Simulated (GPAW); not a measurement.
# GaAs (Amm2) in GPAW: single point with PBE

Aim: the single point of GaAs with PBE.

All numbers are computed with GPAW 26.7.0; they aren't measurements. Logs are shortened: lines on timing, memory, paths and dates and some standing lists are left out, and cuts for length are marked. The log counts tension as positive stress, the text compression.

## (1) Starting point

Symmetry: Amm2, No. 38, orthorhombic system. Conventional cell: a = 5.456 Å, b = 4.909 Å, c = 4.154 Å, α = 90.00°, β = 90.00°, γ = 90.00°. Around Ga (site symmetry mm2) lie 1 As at 1.84 Å. As (site symmetry mm2) has 1 Ga at 1.84 Å as nearest neighbours.

The cell was built by a generator and needn't be a form met in nature.

## (2) Single point, PBE

Contents of run.py:

```python
from ase.dft.bandgap import bandgap
from ase.io import read, write
from ase.units import GPa
from gpaw import GPAW, PW

atoms = read('POSCAR')

calc = GPAW(mode=PW(450),
            xc='PBE',
            kpts={'size': (4, 7, 7), 'gamma': True},
            occupations={'name': 'fermi-dirac', 'width': 0.05},
            nbands=11,
            maxiter=120,
            txt='gpaw.txt')
atoms.calc = calc
energy = atoms.get_potential_energy()
forces = atoms.get_forces()
stress = atoms.get_stress()
calc.write('gs.gpw')
write('result.traj', atoms)
print(f'Energy: {energy:.6f} eV')
print('Forces (eV/A):')
print(forces.round(4))
print('Stress (GPa):', (stress / GPa).round(3))
print('Fermi level:', round(calc.get_fermi_level(), 4), 'eV')
print(f'Gap: {bandgap(calc)[0]:.4f} eV, direct: {bandgap(calc, direct=True)[0]:.4f} eV')
```

Contents of POSCAR:

```
GaAs
1.0
    5.4563277200      0.0000000000      0.0000000000
    0.0000000000      2.4542578700      2.0771624700
    0.0000000000     -2.4542578700      2.0771624700
Ga As
1 1
Direct
    0.0000000000      0.1380064600      0.1380064600
    0.0000000000      0.6942999900      0.6942999900
```

Potentials or basis: GPAW PAW data sets (gpaw-data 1.2.1), pw.

Launch:

```
> OMP_NUM_THREADS=1 python run.py
```

gpaw.txt:

```text
__  _  _
 | _ |_)|_||  |
 |__||  | ||/\| - 26.7.0

Input parameters:
  mode=PW(ecut=450.00000000000006),
  kpts=MonkhorstPack(size=(4, 7, 7), gamma=True),
  maxiter=120,
  nbands=11,
  occupations=Occupations(name='fermi-dirac', width=0.05),
  xc=XC(name='PBE')

Diagonalizing LCAO Hamiltonian
Converting LCAO to pw mode

       As

       Ga

Atoms  # Å, Bohr magnetons
|   | symbol |        x |         y |        z |    initial magnetic moments |
|---|--------|----------|-----------|----------|-----------------------------|
| 0 |     Ga | 0.000000 |  0.000000 | 0.573324 | ( 0.0000,  0.0000,  0.0000) |
| 1 |     As | 0.000000 | -0.000000 | 2.884348 | ( 0.0000,  0.0000,  0.0000) |

Unit cell  # Å
| periodic |        x |         y |        z |  lengths |    angles |
|----------|----------|-----------|----------|----------|-----------|
|      yes | 5.456328 |  0.000000 | 0.000000 | 5.456328 | 99.514150 |
|      yes | 0.000000 |  2.454258 | 2.077162 | 3.215274 | 90.000000 |
|      yes | 0.000000 | -2.454258 | 2.077162 | 3.215274 | 90.000000 |

Number of symmetries: 4
Symmetry operations  # r_c * U_cc + t_c -> r_c
|   | kind |            matrix            |
|---|------|------------------------------|
| 0 |  E   |  1, 0, 0,  0, 1, 0,  0, 0, 1 |
| 1 |  σ   |  1, 0, 0,  0, 0, 1,  0, 1, 0 |
| 2 |  σ   | -1, 0, 0,  0, 1, 0,  0, 0, 1 |
| 3 |  C2  | -1, 0, 0,  0, 0, 1,  0, 1, 0 |

BZ-sampling:
  Number of BZ points: 196
  Number of IBZ points: 48

  Monkhorst-Pack size: [4, 7, 7]
  Monkhorst-Pack shift: [0.125, 0.0, 0.0]

K-points  # in reciprocal-cell coordinates
|     |                                coordinates |     weight |
|-----|--------------------------------------------|------------|
|   0 | (  0.00000000,   0.00000000,   0.00000000) | 0.00510204 |
|   1 | (  0.00000000,   0.14285714,  -0.14285714) | 0.01020408 |
|   2 | (  0.00000000,   0.14285714,   0.00000000) | 0.02040816 |
|   3 | (  0.00000000,   0.14285714,   0.14285714) | 0.01020408 |
|   4 | (  0.00000000,   0.28571429,  -0.28571429) | 0.01020408 |
|   5 | (  0.00000000,   0.28571429,  -0.14285714) | 0.02040816 |
|   6 | (  0.00000000,   0.28571429,   0.00000000) | 0.02040816 |
|   7 | (  0.00000000,   0.28571429,   0.14285714) | 0.02040816 |
|   8 | (  0.00000000,   0.28571429,   0.28571429) | 0.01020408 |
|   9 | (  0.00000000,   0.42857143,  -0.42857143) | 0.01020408 |
| ... |                                            |            |
|  47 | (  0.50000000,   0.42857143,   0.42857143) | 0.01020408 |

Plane wave coefficients: 1246
Cutoff: 450.00000000000006 eV

Spin-components: 1 (collinear spins)
Bands:           11
Projectors:      10
Spin-degeneracy: 2
Datatype:        complex128

Parallelization:
  kpt:    1
  domain: 1
  band:   1

Density:
  Valence electrons: 8.0
  Components: 1
  Grid points: [27 16 16]
  Charge: 0.0  # |e|

Potential:
  Grid points: [27 16 16]

species:
  Ga:
    name:    Gallium
    Z:       31.0
    valence: 3
    core:    28
    charge:  0.0  # [|e|]
    compensation charges:
      type: gauss
      rc: 0.37  # [Å]
      lmax: 2
    cutoffs:
      filter: 2.06  # [Å]
      core: 4.17  # [Å]
    projectors
    | kind |    occ | energy [eV] | rcut [Å] |
    |------|--------|-------------|----------|
    |   4s |  2.000 |      -8.945 |    1.164 |
    |   4p |  1.000 |      -2.580 |    1.164 |
    |    s |        |      18.266 |    1.164 |
    |    p |        |      24.631 |    1.164 |
    |    d |        |       0.000 |    1.164 |

    Using partial waves for Ga as LCAO basis

  As:
    name:    Arsenic
    Z:       33.0
    valence: 5
    core:    28
    charge:  0.0  # [|e|]
    compensation charges:
      type: gauss
      rc: 0.33  # [Å]
      lmax: 2
    cutoffs:
      filter: 1.87  # [Å]
      core: 2.96  # [Å]
    projectors
    | kind |    occ | energy [eV] | rcut [Å] |
    |------|--------|-------------|----------|
    |   4s |  2.000 |     -14.487 |    1.058 |
    |   4p |  3.000 |      -5.196 |    1.058 |
    |    s |        |      12.725 |    1.058 |
    |    p |        |      22.016 |    1.058 |
    |    d |        |       0.000 |    1.058 |

    Using partial waves for As as LCAO basis

Reference energy: -114387.645129  # eV

eigensolver:
  PPCG
  Converge bands: occupied
  niter=2

density mixing:
  MSR1-Mixer
  Pratt-step length: 0.05
  Maximum mixing coefficient: 0.75
  Old densities: 10
  SVD Regularization: 0.005
  Good broyden scale: 1.0
  Trust region scale: 1.0
  Backstep threshold: 4.0
  History deletion threshold: 6.0
  Fourier metric: weight=20.0, sigma=0.015

occupation numbers:
  Fermi-Dirac:
    width: 0.0500  # eV

poisson solver:
  ecut: 3600.0000000000005  # eV

xc functional:
  name: PBE with 2 nearest neighbor stencil

convergence criteria:
- Maximum [total energy] change in last 3 cyles: 0.0005 eV / valence electron
- Maximum integral of absolute [dens]ity change: 0.0001 electrons / valence electron
- Maximum integral of absolute [eigenst]ate change: 4e-08 eV^2 / valence electron
maximum number of iterations: 120

SCF iterations
|iter     | |      energy | eigst |  dens |
|---------|-|-------------|-------|-------|
|iter:   1| |   -3.333484 | -0.01 |       |
|iter:   2| |   -3.294137 | -2.09 | -0.91 |
|iter:   3| |   -3.069529 | -1.71 | -0.95 |
|iter:   4| |   -3.069528 | -3.01 | -1.60 |
|iter:   5| |   -3.070229c| -3.72 | -1.94 |
|iter:   6| |   -3.070234c| -5.32 | -2.89 |
|iter:   7| |   -3.070238c| -6.55 | -3.41 |
|iter:   8| |   -3.070237c| -7.73c| -4.08c|

Converged in 8 steps
Energy contributions relative to reference atoms: (reference = -114387.645129)

Energy contributions:
  Kinetic:          95.439988
  Coulomb:         -80.330703
  Zero:              0.133301
  External:          0.000000
  Xc:              -18.310122
  Entropy:          -0.005401
  Spinorbit:         0.000000
  ----------------------------
  Free energy:      -3.072938
  Extrapolated:     -3.070237

dipole moment: (-32.094521, -0.000000, -3.809463)  # |e|*Ang

Fermi level: 3.287
Eigenvalues  # (at kpt = [0.000, 0.000, 0.000])
| band index |      eig [eV] | occ [0-2] |
|------------|---------------|-----------|
|          0 |       -11.369 |     2.000 |
|          1 |        -0.935 |     2.000 |
|          2 |         0.814 |     2.000 |
|          3 |         3.520 |     0.019 |
|          4 |         5.101 |     0.000 |
|          5 |         6.189 |     0.000 |
|          6 |         8.496 |     0.000 |
|          7 |        11.417 |     0.000 |
|          8 |        13.419 |     0.000 |
|          9 |        14.806 |     0.000 |
|         10 |        16.903 |     0.000 |

No gap
No difference between direct/indirect transitions

Forces  # eV/Ang
|       x |        y |         z |
|---------|----------|-----------|
| 0.00000 |  0.00000 |  13.62691 |  # Ga   0
| 0.00000 | -0.00000 | -13.62689 |  # As   1

Stress tensor  # eV/Ang^3
|         x |         y |         z |
|-----------|-----------|-----------|
| -0.000005 |  0.000000 |  0.000000 |
|  0.000000 | -0.134344 |  0.000000 |
|  0.000000 |  0.000000 | -0.646182 |

# Writing to gs.gpw (mode='')
```

It took 10 s on 1 thread of Arm Neoverse V1, shared host; peak memory 0.15 GiB.

What came out:

```yaml
Free_energy: -3.0729 eV
Pressure: 41.7 GPa
Largest_force: 13.627 eV/Å
Band_gap_on_the_k_mesh: none (metal or under the smearing width)
```

Forces on the atoms (eV/Å):
```
Ga    0.000   0.000  13.627
As    0.000   0.000 -13.627
```

Caveat: the cutoff is short for stress and forces, so pressures can be off by a GPa or more; the pressure on the cell as given is tens of GPa; this functional lacks dispersion, which binds the layers, so the pressure and a relaxed spacing across them are unreliable.
